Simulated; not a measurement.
Level of theory: DFT PBE, scalar-relativistic, plane waves, PAW. All cells share a 420 eV cutoff and Γ-centred k meshes spaced about 0.3 Å⁻¹ or finer (0.25 for metals, 2π included). No spin polarisation.

A search over trial structures of AlAs₄ gave this relaxed cell.

Space group P-3m1 (No. 164). a = 3.843 Å, b = 3.843 Å, c = 20.402 Å, α = 90.00°, β = 90.00°, γ = 120.00°
```
atom  site  symmetry       x       y       z
  Al    2d       3m. 0.3333  0.6667  0.0429
  As    2d       3m. 0.6667  0.3333  0.0891
  As    2c       3m. 0.0000  0.0000  0.2660
  As    2d       3m. 0.3333  0.6667  0.3305
  As    2d       3m. 0.6667  0.3333  0.4678
```

Task: Is this structure dynamically stable?

Result: As far as tested, yes. The phonons at Γ show no imaginary mode. (Phonon run: 12×12×2 k mesh, Gaussian smearing of 0.10 eV.) After random moves of the atoms it relaxes back. Other q points weren't tested. The optical modes at Γ run from 5 to 395 cm⁻¹. Al has 3 As at 2.41 Å, 1 As at 2.69 Å and 3 Al at 2.83 Å; As on its first site is surrounded by 3 Al at 2.41 Å and 1 Al at 2.69 Å; As on its second site is surrounded by 3 As at 2.58 Å; around As on its third site lie 3 As at 2.58 Å; 1 more site not described.

No dispersion correction is applied, so the spacing and binding between layers, chains or molecules are poorly described. Phonons of metals hang on the k mesh and the smearing.

Wall-clock times, where recorded: PBE cell relaxation (10 atoms), 93 s on one thread; PBE phonon run, 17 min on 3 threads. They ran on Arm Neoverse V2. Launch command of the longer: `dft run input.yaml --threads 3 --pin off --max-ram 7680MiB --backend cpu --events-out ev --progress --plain --runs-dir out`. This isn't a like-for-like benchmark. The hosts were shared, and the program was a development build.
